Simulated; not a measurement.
Computed with DFT PBE, scalar-relativistic, plane waves, PAW. All cells share a 420 eV cutoff and Γ-centred k meshes spaced at most about 0.3 Å⁻¹ (about 0.25 or finer for metals, 2π included). No spin polarisation.

Temperature and zero-point effects are left out.

Two relaxed structures of Al₃Sb₂P:

A.

```
Al Sb P
1.0
     4.07830    0.00000    0.00000
     0.00000    4.07830    0.00000
     0.00000    0.00000    8.59863
Al Sb P
3 2 1
Direct
  0.50000 0.00000 0.01602
  0.00000 0.50000 0.01602
  0.00000 0.00000 0.21556
  0.50000 0.50000 0.37330
  0.00000 0.00000 0.52633
  0.50000 0.50000 0.85277
```

B.

```
Al Sb P
1.0
     5.29887    0.00000    0.00000
    -2.64943    4.58895    0.00000
     0.00000    0.00000    5.68653
Al Sb P
3 2 1
Direct
  0.50000 0.00000 0.50000
  0.00000 0.50000 0.50000
  0.50000 0.50000 0.50000
  0.33333 0.66667 0.00000
  0.66667 0.33333 0.00000
  0.00000 0.00000 0.50000
```

Question: Which form is favoured at zero pressure, and by what margin per atom?

Answer: A is lower, by 139 meV/atom. A has space group P4mm (No. 99), 23.8 Å³/atom and no gap on its mesh; B has space group P6/mmm (No. 191), 23.0 Å³/atom and no gap. Counting P or Sb atoms around Al (for each partner element, those within 1.25 times its shortest distance or 1.15 times the sum of covalent radii, where it is the nearest in units of that sum or under 1.3; a plus sign parts groups by distance over the sum of covalent radii; a slash parts the counts of unlike sites), A has Al 2/1+4 and B has Al 6. Even the lower one lies +0.08 eV/atom against the reference forms of the elements (uncorrected), so neither is stable at this level. Both come from invented guesses.

Weakly bound directions are ill-defined at this level, which has no dispersion term (P4mm), and this can change margins and order among such cells. These runs have no spin–orbit coupling, which can matter for Sb. Cells relaxed within their symmetry can be saddle points.
